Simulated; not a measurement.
## BaCu: the effect of functional

The system is BaCu.

```
CELL_PARAMETERS angstrom
0.00000 2.98757 2.98757
2.98757 0.00000 2.98757
2.98757 2.98757 0.00000
ATOMIC_POSITIONS crystal
Ba 0.00000 0.00000 0.00000
Cu 0.50000 0.50000 0.50000
```

The cell was built by a generator and needn't be a form met in nature.

Alike in all runs:

```yaml
Program: an electronic-structure code
Task: band structure
Potentials_or_basis: built-in PAW
Cutoff: "420 eV (not typed: the program's choice for these potentials)"
k_mesh: 8 × 8 × 8
Occupations: fermi-dirac, width 0.05 eV
Spin: no spin polarisation
```

| functional | pressure (GPa) |
| --- | --- |
| LDA | 6.0 |
| PBEsol | ? |
| RPBE | 12.7 |
| revPBE | 12.2 |

What does the run with functional PBEsol give?

Pressure 7.8 GPa.

Caveats: the PAW data sets come from PBE, with cores solved anew for the run's functional, which leaves a small shift of forces and pressure.

Runs at the PBE level aren't shown here.

Cost: 4 timed runs behind this (inputs of 2 atoms) needed 2.8 to 3.8 s of wall time each, on 2 threads of Arm Neoverse V1. Of these: PBEsol band structure, 2.8 s; revPBE band structure, 3.8 s. Each time covers all that its run computed. The hosts were shared with other jobs. The program was a development build.
